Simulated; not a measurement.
**Al11NiN12: which solution is lowest?**

Al11NiN12 is taken as a small unrelaxed cell with one substitutional d or f atom, 24 atoms in the cell. One Al of COD entry 1523095 is replaced by Ni, with no charge compensation. Forces or pressure are large, so the cell is far from its computed equilibrium.

```yaml
crystal:
  lattice:
    - [0.00000, 3.95600, 3.95600]
    - [5.93400, 0.00000, 5.93400]
    - [3.95600, 3.95600, 0.00000]
  atoms:
    - { symbol: N, position: [0.25000, 0.16667, 0.25000] }
    - { symbol: N, position: [0.25000, 0.16667, 0.75000] }
    - { symbol: N, position: [0.25000, 0.50000, 0.25000] }
    - { symbol: N, position: [0.25000, 0.50000, 0.75000] }
    - { symbol: N, position: [0.25000, 0.83333, 0.25000] }
    - { symbol: N, position: [0.25000, 0.83333, 0.75000] }
    - { symbol: N, position: [0.75000, 0.16667, 0.25000] }
    - { symbol: N, position: [0.75000, 0.16667, 0.75000] }
    - { symbol: N, position: [0.75000, 0.50000, 0.25000] }
    - { symbol: N, position: [0.75000, 0.50000, 0.75000] }
    - { symbol: N, position: [0.75000, 0.83333, 0.25000] }
    - { symbol: N, position: [0.75000, 0.83333, 0.75000] }
    - { symbol: Al, position: [0.00000, 0.00000, 0.00000] }
    - { symbol: Al, position: [0.00000, 0.00000, 0.50000] }
    - { symbol: Al, position: [0.00000, 0.33333, 0.00000] }
    - { symbol: Al, position: [0.00000, 0.33333, 0.50000] }
    - { symbol: Al, position: [0.00000, 0.66667, 0.00000] }
    - { symbol: Ni, position: [0.00000, 0.66667, 0.50000] }
    - { symbol: Al, position: [0.50000, 0.00000, 0.00000] }
    - { symbol: Al, position: [0.50000, 0.00000, 0.50000] }
    - { symbol: Al, position: [0.50000, 0.33333, 0.00000] }
    - { symbol: Al, position: [0.50000, 0.33333, 0.50000] }
    - { symbol: Al, position: [0.50000, 0.66667, 0.00000] }
    - { symbol: Al, position: [0.50000, 0.66667, 0.50000] }
```

Site labels below count the atoms in this order, from 1.

Theory: DFT, PBE+U, PAW, plane waves, scalar-relativistic (development build ahead of 0.2.0).

| Item | Value |
| --- | --- |
| Hubbard term (Dudarev form) | U − J = 5.6 eV on Ni d, on Löwdin-orthonormalised all-electron atomic orbitals |
| Plane-wave cutoff | 420 eV |
| k-point mesh | 2×1×2 (Γ-centred) |
| Occupations | Fermi–Dirac smearing, 0.02 eV |
| Valence electrons | 111 |

Site moments are integrals over atomic spheres and don't add up to the total.

A static U favours moments and orbital order; the result depends on U and need not be the measured state. With one magnetic atom in the cell its copies can only be parallel; orders in a larger cell may lie lower.

The mesh is coarse, so energy differences (and at times their sign) aren't converged.

The order of the states may change once the cell relaxes. Orders that need a larger cell or non-collinear spins weren't tried.

Q: All of these are converged solutions of the same Hamiltonian in the same cell. Rank them by free energy, lowest first.
A. non-magnetic (no spin polarisation), no gap on the k-mesh; pressure 26.5 GPa
B. spin-polarised, site moments Ni18 1.10 μB, total 1.00 μB per cell, no gap on the k-mesh; pressure 27.3 GPa; occupation eigenvalues Ni18 up 0.86 0.91 0.99 0.99 0.99, down 0.32 0.36 0.99 0.99 0.99
C. spin-polarised, site moments Ni18 1.81 μB, total 3.00 μB per cell, a gap of 0.24 eV on the k-mesh; pressure 29.5 GPa; occupation eigenvalues Ni18 up 0.99 0.99 0.99 0.99 1.00, down 0.15 0.43 0.62 0.99 0.99

A: B (0.0 meV/atom), A (19.7 meV/atom), C (63.0 meV/atom).

Cost: 3 timed runs behind this (inputs of 24 atoms) needed 2.5 to 10 s of wall time each, on 4 threads of Arm Neoverse V1. Launch command: `dft run input.yaml --threads 4 --pin off --max-ram 9216MiB --backend cpu --events-out ev --progress --plain --runs-dir out`. The hosts were shared with other jobs, which can slow a run.
